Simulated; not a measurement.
The elements of this relaxed trial crystal are hidden behind letters.

```
lattice vectors (Å)
   3.4716    0.0000    0.0000
  -1.7358    3.0065    0.0000
   0.0000    0.0000    3.9352
fractional positions
X 0.0000 0.0000 0.5000
Z 0.6667 0.3333 0.8142
Z 0.6667 0.3333 0.1858
```

The calculation used an electronic-structure code, DFT PBE, scalar-relativistic, plane waves, PAW. The final run on the 3-atom cell used 420 eV, a Γ-centred 12×12×10 mesh, 0.10 eV smearing and no spin polarisation.

```
Space group                                 : P-6m2 (No. 187)
Conventional cell                           : a = 3.472 Å, c = 3.935 Å
Volume per atom                             : 13.69 Å³
Density                                     : 5.84 g/cm³
Formation energy                            : −0.39 eV/atom
Gap on the 12×12×10 mesh of the 3-atom cell : 0 eV (the bands overlap slightly)
```

Energies are uncorrected and count from the elements' standard states at the same level.

Task: X is a d-block element of period 5 and Z is a p-block element of period 2. Which elements are they?

Result: X = Cd, Z = O, so the formula is CdO2. Density times volume gives a mean mass of 5.84 × 13.69/1.6605 = 48.1 u per atom, and this set has 48.1 u. Cd is surrounded by 6 O at 2.36 Å; O is surrounded by 1 O at 1.46 Å and 3 Cd at 2.36 Å. Other sets within the hints have nearly the same mass, so mass alone doesn't settle it; this one was computed.

The zero gap may come from the functional, which often closes small gaps, or the cell may be a true semimetal. Symmetry constrained the relaxation, so the result can be a saddle point. Another cell of the same search, in Pa-3, lies 131 meV/atom lower, so this cell isn't the stable form at this level.

Wall time of the runs, where recorded: PBE single point (2 runs, 3 atoms), 2.1 s each; PBE cell relaxation (3 runs, 3 to 12 atoms), 13 to 19 s each. They ran on one thread of AMD EPYC 9R45 (Zen 5). Launch command: `dft run input.yaml --threads 1 --pin off --max-ram 2560MiB --backend cpu --events-out ev --progress --plain --runs-dir out`. Each time covers all that its run computed. The hosts were shared, and the program was a development build.
